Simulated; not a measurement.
## Kick test of a cell of HoClO

It was reached by relaxing an invented guess, and it needn't be the stable form of this composition.

Method: DFT PBE, scalar-relativistic, plane waves, PAW, and for the lanthanide a 4f-in-core norm-conserving potential. Plane waves to 690 eV, a k mesh through Γ of 6×6×6 on the computed 6-atom cell and Gaussian smearing (0.02 eV); no spin polarisation.

The cell below (6 atoms, space group R-3m (No. 166)) is relaxed within its symmetry.

```
Ho Cl O
1.0
     1.89217    1.09245   10.17922
    -1.89217    1.09245   10.17922
     0.00000   -2.18489   10.17922
Ho Cl O
2 2 2
Direct
  0.78703 0.78703 0.78703
  0.21297 0.21297 0.21297
  0.60320 0.60320 0.60320
  0.39680 0.39680 0.39680
  0.86090 0.86090 0.86090
  0.13910 0.13910 0.13910
```

For the test a repeat of it with 12 atoms (edges 3.78, 6.55, 10.41 Å) was strained at random (σ = 1.5 % a component), the atoms were moved at random (σ = 0.05 Å), and all was relaxed again on a coarse 4×2×4 mesh (in the run’s order of axes) with 0.10 eV smearing, with no symmetry imposed.

No dispersion correction is applied, so the spacing and binding between layers, chains or molecules are poorly described.

**Question.** Does it come back?

**Answer.** It returns, within 1 meV/atom of the unmoved cell on that mesh and with the same symmetry when read at 0.1 Å (C2/m at 0.01 Å, so small strains and shifts remain). No instability shows in this cell; modes of other wave vectors, which need another repeat, aren't tested.

The lanthanide is trivalent by construction, without f bands, f moments or other valences.

Wall time of the runs, where recorded: PBE single point (12 atoms), 20 s; PBE cell relaxation (2 runs, 6 to 12 atoms), 51 s to 3.3 min each. They ran on one thread of Intel Xeon Gold 6455B (Sapphire Rapids). Launch command: `dft run input.yaml --threads 1 --pin off --max-ram 2816MiB --backend cpu --events-out ev --progress --plain --runs-dir out`. The times give a sense of scale, and aren't a controlled comparison. The hosts were shared, and the program was a development build.
